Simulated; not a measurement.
# Ni3Sn4: what a guessed cell relaxes into

Where does this trial cell of Ni3Sn4 go when cell and atoms are let free?

Computed with an electronic-structure code (DFT PBE, scalar-relativistic, plane waves, PAW, unless a step's input says otherwise).

**1. The starting structure**

The structure is cubic, space group Pm-3m (No. 221). The conventional cell has a = 5.313 Å, b = 5.313 Å, c = 5.313 Å, α = 90.00°, β = 90.00°, γ = 90.00°. Ni (site symmetry 4/mmm) is surrounded by 4 Sn at 2.66 Å. Sn (site symmetry m-3m) is surrounded by 6 Sn at 2.66 Å. Sn (site symmetry 4/mmm) is surrounded by 4 Ni at 2.66 Å and 2 Sn at 2.66 Å.

Coordinates:

```xyz
7
Lattice="5.3130 0.0000 0.0000 0.0000 5.3130 0.0000 0.0000 0.0000 5.3130" Properties=species:S:1:pos:R:3 pbc="T T T"
Ni    0.0000    2.6565    2.6565
Ni    2.6565    0.0000    2.6565
Ni    2.6565    2.6565    0.0000
Sn    0.0000    0.0000    0.0000
Sn    2.6565    0.0000    0.0000
Sn    0.0000    2.6565    0.0000
Sn    0.0000    0.0000    2.6565
```

The cell is invented: random cell by space group and Wyckoff sites (Pm-3m, No. 221). Its size is a rough estimate.

**2. A first look at the guess**

input.yaml

```yaml
crystal:
  lattice:
    - [5.31298744, 0.0, 0.0]
    - [0.0, 5.31298744, 0.0]
    - [0.0, 0.0, 5.31298744]
  atoms:
    - { symbol: Ni, position: [0.0, 0.5, 0.5], spin: 2.0 }
    - { symbol: Ni, position: [0.5, 0.0, 0.5], spin: 2.0 }
    - { symbol: Ni, position: [0.5, 0.5, 0.0], spin: 2.0 }
    - { symbol: Sn, position: [0.0, 0.0, 0.0] }
    - { symbol: Sn, position: [0.5, 0.0, 0.0] }
    - { symbol: Sn, position: [0.0, 0.5, 0.0] }
    - { symbol: Sn, position: [0.0, 0.0, 0.5] }
basis:
  ecutwfc: 420
kpoints:
  mp_grid: { grid: [4, 4, 4] }
hamiltonian:
  xc: pbe
scf:
  occupations: { method: gaussian, width: 0.1 }
  lower_state_search: "off"
output:
  forces: true
  stress: true
  eigenvalues: true
  populations: true
magnetization:
  spin_polarized: true
```

Launch:

```sh
$ dft run input.yaml --threads 1 --pin off --max-ram 2560MiB --backend cpu --events-out ev --progress --plain --runs-dir out
```

The log of the run (excerpt; [...] marks lines left out):

```text
Warning: RAYON_NUM_THREADS=1 ignored (pool sized by the plan → 1); use --threads N
[...]
Pseudopotentials: kind: paw
Pseudopotential: Ni, paw, valence charge 18, recommended cutoff 420 eV (normal), Ni.paw
Pseudopotential: Sn, paw, valence charge 14, recommended cutoff 420 eV (normal), Sn.paw
Functional definition: PBE
[...]
Crystal: 7 atoms, lattice volume = 149.974 Å³
Basis set: ecut = 420 eV, 2945 PW (Γ), exchange–correlation on 72×72×72 points (8 copies of the dense FFT grid, shifted against one another)
Bands: 70, of which v1, the nominal top of the filled ones, is band 55 counted from 1 (54 counted from 0)
Symmetry: 48 space group operations
Space group: Pm-3m (ITA 221), of the structure as read, at distance tolerance 5.3e-5 Å
Magnetic group: BNS 221.92 (UNI 1594), of the structure as read, at distance tolerance 5.3e-5 Å
k-points: 10 of 64
[...]
Starting moments: Σ|m| = 6 μB on 3 of 7 sites
[...]
SCF iter   1: F=—  HF=-41613.551657 eV  |F-HF|=—  |Δ(HF+E_count)|=         —  Δρ=2.07e-1 (↑2.50e-2 ↓2.07e-1)  dr2=4.73e1  dr2_m=1.74e1  M=1.141 μB ∫|m|=1.188 μB  β_m=0.30  ethr=3.10e-3  ⟨swp⟩=7.0  Hψ=5796  notcnv=0  defer=11
[...]
spin=Collinear: Kerker preconditioning applied to the charge; magnetization (m = ρ↑ − ρ↓) channel mixes plain (no charge-response kernel on spin).
[...]
spin-set hold released at iteration 3 (the charge has settled, or the pull on large starting moments outlasts its swing): the magnetisation degrees of freedom join the quasi-Newton model from the next iteration; the mixer history was flushed
[...]
WARN: the starting moments were not kept: the SCF closed with an absolute magnetisation of 3.1e-5 μB, where they sum to 6 μB in size (3 sites). That is at most 0.1 of that sum. Measured as dr2_m measures the in/out step, that magnetisation stands 2.6e-10 eV from none, at or under the [...]
SCF converged after 20 iterations
Magnetization: -0.0000 μB (55.0000 up, 55.0000 down)
Absolute magnetization: 0.0000 μB (∫|ρ↑−ρ↓|, with the PAW one-centre terms)
Spin contamination: 0.0000 ħ² per cell (⟨S²⟩ above its minimum at these occupations)
Per-site moments (μB) at R_I (Å): [(-5.691222682211525e-6, 1.0958036595), (-5.691222682772542e-6, 1.0958036595), (-5.6912226821859506e-6, 1.0958036595), (-4.275718628104296e-6, 1.0958036595), (-7.053540132952784e-7, 1.0958036595), (-7.05354013816967e-7, 1.0958036595), [...]
Free energy (F): -41609.746769 eV
[...]
E sigma→0 (E₀):  -41609.728669 eV
Entropy (-TS):   -0.036200 eV (-5.171 meV/atom)
Fermi energy:    11.062039 eV
[...]
--- Forces (eV/Å), atoms counted from 1 ---
  atom   1  Ni     0.00000000     0.00000000     0.00000000
  atom   2  Ni    -0.00000000    -0.00000000     0.00000000
  atom   3  Ni     0.00000000    -0.00000000    -0.00000000
  atom   4  Sn    -0.00000000     0.00000000    -0.00000000
  atom   5  Sn     0.00000000    -0.00000000    -0.00000000
  atom   6  Sn     0.00000000     0.00000000    -0.00000000
  atom   7  Sn     0.00000000    -0.00000000     0.00000000
[...]
--- Stress (GPa, compression-positive) ---
        9.863389       0.000000       0.000000
        0.000000       9.863389       0.000000
        0.000000       0.000000       9.863389
  P = ⅓ Tr σ = 9.8634 GPa (98.634 kbar)
--- Band table (eV; the first three rows and the last of 20) ---
[...]
--- Löwdin populations: 7 sites ---
  site symbol       q [e]    m [muB]
     0     Ni     17.6233    -0.0000
     1     Ni     17.6233    -0.0000
     2     Ni     17.6233    -0.0000
     3     Sn     13.8517    -0.0000
     4     Sn     14.2264    -0.0000
     5     Sn     14.2264    -0.0000
     6     Sn     14.2264    -0.0000
  spilling = 0.005448 (of n_electrons = 110.000000)
```

Wall time 29 s (1 thread of Arm Neoverse V1, shared host); peak memory 0.52 GiB.

Site by site:

```
atom  Löwdin electrons
 Ni1             17.62
 Ni2             17.62
 Ni3             17.62
 Sn4             13.85
 Sn5             14.23
 Sn6             14.23
 Sn7             14.23
```

The Löwdin counts miss 0.60 of the 110 electrons, which the atomic orbitals do not span, so they are no charges.

Read-out: pressure 9.9 GPa, largest force 0.00 eV/Å, gap on this mesh none (metal). A guess like this is first relaxed loosely on the coarse mesh.

**3. A loose first relaxation**

input.yaml, as its differences from that of step 2:

```diff
@@ -29 +29,6 @@
   spin_polarized: true
+relax:
+  adjacent_minimum: "off"
+  f_tol: 0.04
+  max_steps: 70
+  cell: { stress_tol: 0.4 }
```

Launch:

```sh
$ dft run input.yaml --threads 1 --pin off --max-ram 2560MiB --backend cpu --events-out ev --progress --plain --runs-dir out
```

The log of the run (excerpt; [...] marks lines left out):

```text
Warning: RAYON_NUM_THREADS=1 ignored (pool sized by the plan → 1); use --threads N
[...]
[... 4 set-up lines as earlier in the session ...]
[...]
Crystal: 7 atoms, lattice volume = 149.974 Å³
Basis set: ecut = 420 eV, 2945 PW (Γ), exchange–correlation on 72×72×72 points (8 copies of the dense FFT grid, shifted against one another)
Bands: 70, of which v1, the nominal top of the filled ones, is band 55 counted from 1 (54 counted from 0)
[... 2 set-up lines as earlier in the session ...]
Magnetic group: BNS 221.92 (UNI 1594), of the structure as read, at distance tolerance 5.3e-5 Å
k-points: 10 of 64
[...]
Starting moments: Σ|m| = 6 μB on 3 of 7 sites
[...]
WARN: the starting moments were not kept: the SCF closed with an absolute magnetisation of 3.1e-5 μB, where they sum to 6 μB in size (3 sites). That is at most 0.1 of that sum. Measured as dr2_m measures the in/out step, that magnetisation stands 2.6e-10 eV from none, at or under the [...]
  cell:  # Å, volume = 171.3979 Å³
    - [5.5548004403284725, -1.7985377032741217e-33, 1.79753461476142e-33]
    - [-1.7985377032741217e-33, 5.554800440328472, -9.62964972193618e-35]
    - [2.0543252740130515e-33, -9.62964972193618e-35, 5.554800440328472]
  atoms:
    - { symbol: Ni, position: [1.1995368018893774e-47, 0.5, 0.5] }
    - { symbol: Ni, position: [0.5, 1.145052493274148e-46, 0.5] }
    - { symbol: Ni, position: [0.5, 0.5, 3.549431535002436e-48] }
    - { symbol: Sn, position: [-3.6304822396089375e-46, -1.25595061262147e-47, -7.339461392506717e-47] }
    - { symbol: Sn, position: [0.5, 4.6399195367200516e-48, 3.549431535002436e-48] }
    - { symbol: Sn, position: [-2.9163070304757965e-46, 0.5, 6.279660686361614e-48] }
    - { symbol: Sn, position: [-3.0533664048093243e-46, 7.054896090523855e-47, 0.5] }
--- Löwdin populations: 7 sites ---
  site symbol       q [e]    m [muB]
     0     Ni     17.6232     0.0000
     1     Ni     17.6232     0.0000
     2     Ni     17.6232     0.0000
     3     Sn     13.8948     0.0000
     4     Sn     14.2307     0.0000
     5     Sn     14.2307     0.0000
     6     Sn     14.2307     0.0000
  spilling = 0.004941 (of n_electrons = 110.000000)
```

Wall time 96 s (1 thread of Arm Neoverse V1, shared host); peak memory 0.57 GiB.

Step by step:

```csv
step,E - E(step 1) (eV/cell),largest force component (eV/Å),pressure (GPa),volume (Å³)
1,0.0000,0.0000,9.86,149.97
2,-0.5555,0.0000,-0.64,172.99
3,-0.5600,0.0000,-0.14,171.40
4,-0.5669,0.0000,-0.14,171.40
```

Step 1 is the start. Step 4 repeats the geometry before it on a plane-wave basis chosen anew for that cell, so its energy need not be comparable with the rows above.

|  | before | after | change |
| --- | --- | --- | --- |
| a (Å) | 5.313 | 5.555 | +4.6 % |
| b (Å) | 5.313 | 5.555 | +4.6 % |
| c (Å) | 5.313 | 5.555 | +4.6 % |
| volume (Å³/atom) | 21.42 | 24.49 | +14.3 % |
| shortest distance (Å) | 2.656 | 2.777 | +4.6 % |
| space group (0.01 Å) | Pm-3m | Pm-3m | same |

The run keeps the 48 symmetry operations of the start, so it could not have lowered the symmetry.

Per atom:

```
atom  Löwdin electrons
 Ni1             17.62
 Ni2             17.62
 Ni3             17.62
 Sn4             13.89
 Sn5             14.23
 Sn6             14.23
 Sn7             14.23
```

The Löwdin counts miss 0.54 of the 110 electrons, which the atomic orbitals do not span, so they are no charges.

**4. Full relaxation**

The end of the coarse run is made exact in the group found at a tolerance of 0.06 Å and reduced to its primitive cell. The moments had died out, so spin is switched off.

input.yaml

```yaml
crystal:
  lattice:
    - [5.5548004403, 0.0, 0.0]
    - [0.0, 5.5548004403, 0.0]
    - [0.0, 0.0, 5.5548004403]
  atoms:
    - { symbol: Ni, position: [0.0, 0.5, 0.5] }
    - { symbol: Ni, position: [0.5, 0.0, 0.5] }
    - { symbol: Ni, position: [0.5, 0.5, 0.0] }
    - { symbol: Sn, position: [0.0, 0.0, 0.0] }
    - { symbol: Sn, position: [0.5, 0.0, 0.0] }
    - { symbol: Sn, position: [0.0, 0.5, 0.0] }
    - { symbol: Sn, position: [0.0, 0.0, 0.5] }
basis:
  ecutwfc: 420
kpoints:
  mp_grid: { grid: [8, 8, 8] }
hamiltonian:
  xc: pbe
scf:
  occupations: { method: gaussian, width: 0.1 }
output:
  forces: true
  stress: true
  eigenvalues: true
relax:
  adjacent_minimum: "off"
  f_tol: 0.01
  max_steps: 80
  cell: { stress_tol: 0.05 }
```

Launch:

```sh
$ dft run input.yaml --threads 1 --pin off --max-ram 2560MiB --backend cpu --events-out ev --progress --plain --runs-dir out
```

The log of the run (excerpt; [...] marks lines left out):

```text
Warning: RAYON_NUM_THREADS=1 ignored (pool sized by the plan → 1); use --threads N
[...]
[... 4 set-up lines as earlier in the session ...]
[...]
Crystal: 7 atoms, lattice volume = 171.398 Å³
Basis set: ecut = 420 eV, 3407 PW (Γ), exchange–correlation on 80×80×80 points (8 copies of the dense FFT grid, shifted against one another)
Bands: 66, of which v1, the nominal top of the filled ones, is band 55 counted from 1 (54 counted from 0)
[... 1 set-up line as earlier in the session ...]
Space group: Pm-3m (ITA 221), of the structure as read, at distance tolerance 5.6e-5 Å
k-points: 35 of 512
[...]
SCF iter   1: F=—  HF=-41610.583774 eV  |F-HF|=—  |Δ(HF+E_count)|=         —  Δρ=5.86e-3  dr2=4.74e-2  ethr=1.77e-3  ⟨swp⟩=7.1  Hψ=9159  notcnv=0  defer=23
[...]
  F+E_penalty+E_count = -41610.58009624 eV   max|allowed force component| = 1.103e-28 eV/Å   (the final SCF, on the basis selected at the relaxed cell)
  cell:  # Å, volume = 169.7853 Å³
    - [5.537324767323137, 1.6049416203226964e-34, -3.851859888774472e-34]
    - [1.6049416203226964e-34, 5.537324767323137, 0.0]
    - [-3.851859888774472e-34, 0.0, 5.537324767323137]
  atoms:
    - { symbol: Ni, position: [5.1054082386297084e-46, 0.49999999999999994, 0.49999999999999994] }
    - { symbol: Ni, position: [0.49999999999999994, -3.916108125579984e-46, 0.49999999999999994] }
    - { symbol: Ni, position: [0.49999999999999994, 0.49999999999999994, -3.3560837358743664e-46] }
    - { symbol: Sn, position: [-4.2405051546811293e-45, -1.0518205896133311e-46, 4.279546632734143e-47] }
    - { symbol: Sn, position: [0.49999999999999994, 3.984023076863427e-47, 1.1263030488328512e-47] }
    - { symbol: Sn, position: [-4.1443889594689586e-46, 0.49999999999999994, 1.651754840704406e-47] }
    - { symbol: Sn, position: [-2.6203250664801868e-46, -1.5837138032322077e-47, 0.49999999999999994] }
```

Wall time 1.9 min (1 thread of Arm Neoverse V1, shared host); peak memory 0.6 GiB.

The steps of the relaxation:

```
step  energy from step 1 (eV/cell)  largest force component (eV/Å)  pressure (GPa)  volume (Å³)
   1                        0.0000                          0.0000           -0.52       171.40
   2                       -0.0024                          0.0000            0.33       168.78
   3                       -0.0032                          0.0000           -0.01       169.79
   4                       -0.0027                          0.0000            0.00       169.79
```

Step 1 is the start. Step 4 repeats the geometry before it on a plane-wave basis chosen anew for that cell, so its energy need not be comparable with the rows above.

|  | before | after | change |
| --- | --- | --- | --- |
| a (Å) | 5.555 | 5.537 | -0.3 % |
| b (Å) | 5.555 | 5.537 | -0.3 % |
| c (Å) | 5.555 | 5.537 | -0.3 % |
| volume (Å³/atom) | 24.49 | 24.26 | -0.9 % |
| shortest distance (Å) | 2.777 | 2.769 | -0.3 % |
| space group (0.01 Å) | Pm-3m | Pm-3m | same |

Forces and stress were held to the start's 48 operations: a distortion of lower symmetry was not tested.

**5. The same system, input altered**

input.yaml

```yaml
crystal:
  lattice:
    - [5.5373247673, 0.0, 0.0]
    - [0.0, 5.5373247673, 0.0]
    - [0.0, 0.0, 5.5373247673]
  atoms:
    - { symbol: Ni, position: [0.0, 0.5, 0.5] }
    - { symbol: Ni, position: [0.5, 0.0, 0.5] }
    - { symbol: Ni, position: [0.5, 0.5, 0.0] }
    - { symbol: Sn, position: [0.0, 0.0, 0.0] }
    - { symbol: Sn, position: [0.5, 0.0, 0.0] }
    - { symbol: Sn, position: [0.0, 0.5, 0.0] }
    - { symbol: Sn, position: [0.0, 0.0, 0.5] }
basis:
  ecutwfc: 420
kpoints:
  mp_grid: { grid: [8, 8, 8] }
hamiltonian:
  xc: pbe
scf:
  occupations: { method: methfessel_paxton, width: 5.0 }
  max_iter: 50
output:
  forces: true
  eigenvalues: true
  stress: true
```

Launch:

```sh
$ dft run input.yaml --threads 1 --pin off --max-ram 2560MiB --backend cpu --events-out ev --progress --plain --runs-dir out
```

The log of the run (excerpt; [...] marks lines left out):

```text
Warning: RAYON_NUM_THREADS=1 ignored (pool sized by the plan → 1); use --threads N
band count auto-derived: 134 (N_el = 110.0; filled up to band 55; 66 by the electrons, moments and atoms)
[...]
[... 4 set-up lines as earlier in the session ...]
[...]
Crystal: 7 atoms, lattice volume = 169.785 Å³
Basis set: ecut = 420 eV, 3287 PW (Γ), exchange–correlation on 80×80×80 points (8 copies of the dense FFT grid, shifted against one another)
Bands: 134, of which v1, the nominal top of the filled ones, is band 55 counted from 1 (54 counted from 0)
[... 1 set-up line as earlier in the session ...]
Space group: Pm-3m (ITA 221), of the structure as read, at distance tolerance 5.5e-5 Å
k-points: 35 of 512
[...]
Free energy (F): -41613.765078 eV
[...]
E sigma→0 (E₀):  -41612.027831 eV
Entropy (-TS):   -6.948988 eV (-992.713 meV/atom)
Fermi energy:    9.990283 eV
[...]
--- Forces (eV/Å), atoms counted from 1 ---
  atom   1  Ni     0.00000000    -0.00000000    -0.00000000
  atom   2  Ni     0.00000000    -0.00000000    -0.00000000
  atom   3  Ni     0.00000000     0.00000000     0.00000000
  atom   4  Sn    -0.00000000    -0.00000000     0.00000000
  atom   5  Sn     0.00000000    -0.00000000     0.00000000
  atom   6  Sn     0.00000000    -0.00000000    -0.00000000
  atom   7  Sn     0.00000000     0.00000000    -0.00000000
[...]
--- Stress (GPa, compression-positive) ---
        5.928689       0.000000       0.000000
       -0.000000       5.928689       0.000000
        0.000000       0.000000       5.928689
  P = ⅓ Tr σ = 5.9287 GPa (59.287 kbar)
--- Band table (eV; the first three rows and the last of 35) ---
[...]
```

Run time: 68 s. Hardware: 1 thread of Arm Neoverse V1, shared host; peak memory 0.83 GiB.

**6. A look at that input**

This run ends as converged. That alone doesn't make the input a sound one.

In the input, scf.occupations.method is methfessel_paxton; scf.occupations.width is 5.0. The width is far wider than usual, so occupations near the Fermi level are blurred and the entropy term grows.

To undo it: set scf.occupations.method to gaussian and scf.occupations.width to 0.1.

```
    run     ending          energy change  pressure (GPa)  gap (eV)  force (eV/Å)  cycles     time
 step 4  converged                      0             0.0      0.00          0.00       -  1.9 min
altered  converged  -210.4 meV/atom (σ→0)             5.9      0.00          0.00       9     68 s
```

Changing the smearing moves the energy by -210.4 meV/atom (σ→0 values), and the pressure goes from 0.0 to 5.9 GPa.

**7. Outcome**

| quantity | value |
| --- | --- |
| symmetry at the end (tolerance 0.05 Å) | space group Pm-3m (No. 221) |
| conventional cell | a = 5.537 Å, b = 5.537 Å, c = 5.537 Å, α = 90.00°, β = 90.00°, γ = 90.00° |
| volume | 24.26 Å³/atom |
| energy over the elements, grey Sn | +0.78 eV/atom |
| gap on the mesh | none (metal) |

**Reading.** The space group Pm-3m (No. 221) is kept, and the volume per atom grows by 13.2 % from the first guess. The formation energy is positive, so the separate elements lie lower. No finished test with a distortion of lower symmetry is shown, so the end may be a saddle point. A spin-polarised run here lost its starting moments, which speaks against magnetism, though one start doesn't rule it out. Other magnetic orders were not searched.
